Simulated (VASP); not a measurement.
CdO (wurtzite): a PBEsol single-point calculation in VASP

INCAR

```
LWAVE = .FALSE.
EDIFF = 1E-7
IBRION = -1
NELM = 120
ENCUT = 520
LREAL = .FALSE.
ISIF = 2
ISMEAR = -1
NSW = 0
SIGMA = 0.02
NBANDS = 26
GGA = PS
LCHARG = .FALSE.
PREC = Accurate
LASPH = .TRUE.
```

KPOINTS

```
KPOINTS created by Atomic Simulation Environment
0
Gamma
12 12 4
0 0 0
```

KPOINTS_OPT

```
special points
6
Reciprocal
0.0000000000 0.0000000000 0.0000000000 1
0.5000000000 0.0000000000 0.0000000000 1
0.3333333333 0.3333333333 0.0000000000 1
0.0000000000 0.0000000000 0.5000000000 1
0.5000000000 0.0000000000 0.5000000000 1
0.3333333333 0.3333333333 0.5000000000 1
```

POSCAR

```
Cd O
 1.0000000000000000
     3.6500695553476050    0.0000000000000000    0.0000000000000000
    -1.8250347776738025    3.1610529605111957   -0.0000000000000000
     0.0000000000000000   -0.0000000000000000    5.6349864486983483
 Cd  O
   2   2
Cartesian
 -0.0000000000000001  2.1073686403407970 -0.0534258102472700
  1.8250347776738018  1.0536843201703985  2.7640674141019046
 -0.0000000000000001  2.1073686403407970  2.1665457285091505
  1.8250347776738018  1.0536843201703985  4.9840389528583247
```

VASP ran with the recommended PBE PAW datasets (36 valence electrons in the cell).

Command

```
mpirun -np 1 vasp_std
```

OSZICAR

```
N       E                     dE             d eps       ncg     rms          rms(c)
DAV:   1     0.290061504683E+03    0.29006E+03   -0.19526E+04  2964   0.138E+03
DAV:   2    -0.391473276221E+01   -0.29398E+03   -0.27999E+03  3196   0.369E+02
DAV:   3    -0.201625378860E+02   -0.16248E+02   -0.16082E+02  3334   0.928E+01
DAV:   4    -0.202752787925E+02   -0.11274E+00   -0.11263E+00  3126   0.761E+00
DAV:   5    -0.202756789324E+02   -0.40014E-03   -0.40014E-03  3190   0.430E-01    0.154E+01
DAV:   6    -0.168400549937E+02    0.34356E+01   -0.10093E+01  3914   0.464E+01    0.118E+01
DAV:   7    -0.168509970837E+02   -0.10942E-01   -0.23447E+00  2964   0.122E+01    0.677E+00
DAV:   8    -0.168175188738E+02    0.33478E-01   -0.47886E-01  2978   0.458E+00    0.147E+00
DAV:   9    -0.167855509089E+02    0.31968E-01   -0.65184E-02  3644   0.236E+00    0.266E-01
DAV:  10    -0.167861797525E+02   -0.62884E-03   -0.10356E-02  2982   0.778E-01    0.109E-01
DAV:  11    -0.167863900436E+02   -0.21029E-03   -0.10979E-03  3114   0.310E-01    0.123E-01
DAV:  12    -0.167863349190E+02    0.55125E-04   -0.37268E-04  3576   0.204E-01    0.297E-02
DAV:  13    -0.167863319027E+02    0.30163E-05   -0.27605E-05  3038   0.473E-02    0.576E-03
DAV:  14    -0.167863325975E+02   -0.69482E-06   -0.34326E-06  3120   0.136E-02    0.224E-03
DAV:  15    -0.167863325103E+02    0.87272E-07   -0.26418E-07  2784   0.432E-03
   1 F= -.16786333E+02 E0= -.16786243E+02  d E =-.179666E-03
       N       E                     dE             ncg
DAV:   1     0.359445227247E+04   -0.48374E+04      312
DAV:   2     0.189445834140E+04   -0.17000E+04      346
DAV:   3     0.181252517433E+04   -0.81933E+02      346
DAV:   4     0.181205867300E+04   -0.46650E+00      334
DAV:   5     0.181205678021E+04   -0.18928E-02      346
DAV:   6     0.181205676839E+04   -0.11817E-04      330
DAV:   7     0.181205676830E+04   -0.93899E-07      322
```

From OUTCAR

```
k-points           NKPTS =     57   k-points in BZ     NKDIM =     57   number of bands    NBANDS=     26

   NELECT =      36.0000    total number of electrons

   dimension x,y,z NGX =    28 NGY =   28 NGZ =   42
   dimension x,y,z NGXF=    56 NGYF=   56 NGZF=   84

  energy-cutoff  :      520.00
  volume of cell :       65.02
      direct lattice vectors                 reciprocal lattice vectors
     3.650069555  0.000000000  0.000000000     0.273967382  0.158175142  0.000000000
    -1.825034778  3.161052961  0.000000000     0.000000000  0.316350283  0.000000000
     0.000000000  0.000000000  5.634986449     0.000000000  0.000000000  0.177462716

 k-points in reciprocal lattice and weights: KPOINTS created by Atomic Simulation Env
   0.00000000  0.00000000  0.00000000       0.002
   0.08333333  0.00000000  0.00000000       0.010
   0.16666667  0.00000000  0.00000000       0.010
   0.25000000  0.00000000  0.00000000       0.010
   0.33333333  0.00000000  0.00000000       0.010
   0.41666667  0.00000000  0.00000000       0.010
   0.50000000  0.00000000  0.00000000       0.005
   0.08333333  0.08333333  0.00000000       0.010
   ...

 E-fermi :   0.2747

 k-point     1 :       0.0000    0.0000    0.0000
  band No.  band energies     occupation
      1     -16.5802      2.00000
      2     -16.2681      2.00000
      3      -6.7402      2.00000
      4      -6.7402      2.00000
      5      -6.5851      2.00000
      6      -6.5833      2.00000
      7      -6.5833      2.00000
      8      -5.9431      2.00000
      9      -5.9431      2.00000
     10      -5.6645      2.00000
     11      -5.6645      2.00000
     12      -5.4741      2.00000
     13      -3.7421      2.00000
     14      -0.3888      2.00000
     15      -0.3888      2.00000
     16      -0.0454      2.00000
     17       0.1418      1.99741
     18       0.2627      1.29269
     19       0.2627      1.29267
     20       4.2000      0.00000
     21       6.9961      0.00000
     22      11.7521      0.00000
     23      11.7521      0.00000
     24      12.5724      0.00000
     25      12.5724      0.00000
     26      13.5450      0.00000

 k-point     2 :       0.0833    0.0000    0.0000
  band No.  band energies     occupation
      1     -16.5629      2.00000
      2     -16.2614      2.00000
      3      -6.7396      2.00000
      4      -6.7148      2.00000
      5      -6.5698      2.00000
      6      -6.5520      2.00000
      7      -6.5496      2.00000
      8      -5.9573      2.00000
      9      -5.9463      2.00000
     10      -5.7288      2.00000
     11      -5.6599      2.00000
     12      -5.4177      2.00000
     13      -3.6753      2.00000
     14      -0.6335      2.00000
     15      -0.4717      2.00000
     16      -0.4661      2.00000
     17       0.0778      1.99989
     18       0.2131      1.91239
     19       0.7922      0.00000
     20       4.4414      0.00000
     21       7.0223      0.00000
     22      10.9335      0.00000
     23      11.6964      0.00000
     24      12.1505      0.00000
     25      12.7525      0.00000
     26      13.7259      0.00000

 k-point     3 :       0.1667    0.0000    0.0000
  band No.  band energies     occupation
      1     -16.5152      2.00000
      2     -16.2439      2.00000
      3      -6.7202      2.00000
      4      -6.6492      2.00000
      5      -6.5267      2.00000
      6      -6.4666      2.00000
      7      -6.4544      2.00000
      8      -5.9952      2.00000
      9      -5.9465      2.00000
     10      -5.8234      2.00000
     11      -5.6489      2.00000
     12      -5.3407      2.00000
     13      -3.4889      2.00000
     14      -1.2697      2.00000
     15      -0.9350      2.00000
     16      -0.6980      2.00000
     17      -0.0248      2.00000
     18       0.0737      1.99991
     19       1.5065      0.00000
     20       5.0472      0.00000
     21       7.0994      0.00000
     22       9.6532      0.00000
     23      11.2729      0.00000
     24      11.6549      0.00000
     25      13.0276      0.00000
     26      13.0494      0.00000

 k-point     4 :       0.2500    0.0000    0.0000
  band No.  band energies     occupation
      1     -16.4482      2.00000
      2     -16.2227      2.00000
      3      -6.6742      2.00000
      4      -6.5726      2.00000
      5      -6.4459      2.00000
      6      -6.3428      2.00000
      7      -6.3161      2.00000
      8      -6.0377      2.00000
      9      -5.9221      2.00000
     10      -5.8835      2.00000
     11      -5.6363      2.00000
     12      -5.2945      2.00000
     13      -3.2326      2.00000
     14      -1.9804      2.00000
     15      -1.4518      2.00000
     16      -1.0099      2.00000
     17      -0.1901      2.00000
     18      -0.1250      2.00000
     19       2.3130      0.00000
     20       5.7949      0.00000
     21       7.2141      0.00000
     22       8.4759      0.00000
     23      10.4315      0.00000
     24      11.7007      0.00000
     25      11.9080      0.00000
     26      13.0341      0.00000

 k-point     5 :       0.3333    0.0000    0.0000
  band No.  band energies     occupation
      1     -16.3773      2.00000
      2     -16.2060      2.00000
      3      -6.6366      2.00000
      4      -6.5171      2.00000
      5      -6.3202      2.00000
      6      -6.1882      2.00000
      7      -6.1686      2.00000
      8      -6.0637      2.00000
      9      -5.8780      2.00000
     10      -5.8601      2.00000
     11      -5.6245      2.00000
     12      -5.2909      2.00000
     13      -3.0589      2.00000
     14      -2.5835      2.00000
     15      -1.9073      2.00000
     16      -1.3298      2.00000
     17      -0.4039      2.00000
     18      -0.3336      2.00000
     19       3.1854      0.00000
     20       6.4764      0.00000
     21       7.1656      0.00000
     22       7.6284      0.00000
     23       9.7988      0.00000
     24      11.0157      0.00000
     25      11.8032      0.00000
     26      12.8287      0.00000

 k-point     6 :       0.4167    0.0000    0.0000
  band No.  band energies     occupation
      1     -16.3199      2.00000
      2     -16.2001      2.00000
      3      -6.6277      2.00000
      4      -6.4918      2.00000
      5      -6.2179      2.00000
      6      -6.0986      2.00000
      7      -6.0569      2.00000
      8      -5.9791      2.00000
      9      -5.7843      2.00000
     10      -5.7810      2.00000
     11      -5.6155      2.00000
     12      -5.3576      2.00000
     13      -3.2846      2.00000
     14      -2.8267      2.00000
     15      -2.0745      2.00000
     16      -1.5728      2.00000
     17      -0.6166      2.00000
     18      -0.4930      2.00000
     19       4.0514      0.00000
     20       6.3993      0.00000
     21       6.9791      0.00000
     22       7.5241      0.00000
     23       9.4235      0.00000
     24      10.5570      0.00000
     25      11.9056      0.00000
     26      12.6352      0.00000

 k-point     7 :       0.5000    0.0000    0.0000
  band No.  band energies     occupation
      1     -16.2962      2.00000
      2     -16.2007      2.00000
      3      -6.6284      2.00000
      4      -6.4855      2.00000
      5      -6.1844      2.00000
      6      -6.1053      2.00000
      7      -6.0159      2.00000
      8      -5.8953      2.00000
      9      -5.7488      2.00000
     10      -5.6121      2.00000
     11      -5.6094      2.00000
     12      -5.4985      2.00000
     13      -3.4347      2.00000
     14      -2.9354      2.00000
     15      -2.0436      2.00000
     16      -1.6642      2.00000
     17      -0.7166      2.00000
     18      -0.5529      2.00000
     19       4.5720      0.00000
     20       5.8861      0.00000
     21       7.2613      0.00000
     22       7.3967      0.00000
     23       9.3011      0.00000
     24      10.4531      0.00000
     25      11.9504      0.00000
     26      12.5590      0.00000

 k-point     8 :       0.0833    0.0833    0.0000
  band No.  band energies     occupation
      1     -16.5304      2.00000
      2     -16.2493      2.00000
      3      -6.7257      2.00000
      4      -6.6723      2.00000
      5      -6.5316      2.00000
      6      -6.5151      2.00000
      7      -6.4734      2.00000
      8      -5.9802      2.00000
      9      -5.9510      2.00000
     10      -5.8001      2.00000
     11      -5.6526      2.00000
     12      -5.3589      2.00000
     13      -3.5484      2.00000
     14      -0.9803      2.00000
     15      -0.9535      2.00000
     16      -0.5760      2.00000
     17       0.0108      2.00000
     18       0.1054      1.99958
     19       1.3108      0.00000
     20       4.8642      0.00000
     21       7.0754      0.00000
     22      10.0811      0.00000
     23      11.0667      0.00000
     24      12.1769      0.00000
     25      12.7041      0.00000
     26      13.5627      0.00000

 ...

  Total        0.0132996      0.0132996      0.0833889      0.0000000      0.0000000      0.0000000
  in kB        0.3277342      0.3277342      2.0549101      0.0000000      0.0000000      0.0000000
  external PRESSURE =       0.9034595 kB  Pullay stress =       0.0000000 kB

 POSITION                                       TOTAL-FORCE (eV/Angst)
 -----------------------------------------------------------------------------------
      0.00000      2.10737      5.58156        -0.000000      0.000000      0.006571
      1.82503      1.05368      2.76407         0.000000      0.000000      0.006571
      0.00000      2.10737      2.16655        -0.000000      0.000000     -0.006571
      1.82503      1.05368      4.98404         0.000000     -0.000000     -0.006571
 -----------------------------------------------------------------------------------
    total drift:                                0.000000      0.000000      0.000846

  FREE ENERGIE OF THE ION-ELECTRON SYSTEM (eV)
  ---------------------------------------------------
  free  energy   TOTEN  =       -16.7863325103 eV

  energy  without entropy=      -16.7861528444  energy(sigma->0) =      -16.78624268
```

The gap between bands v and c is 0.00 eV, the least direct gap is 0.00 eV and the pressure is 0.1 GPa.

Band v is the last that the valence electrons fill when counted band by band, and c is the next.

The run took about 95 s on one core of a shared host (Intel Xeon Platinum 8488C) and held 0.26 GiB at most.
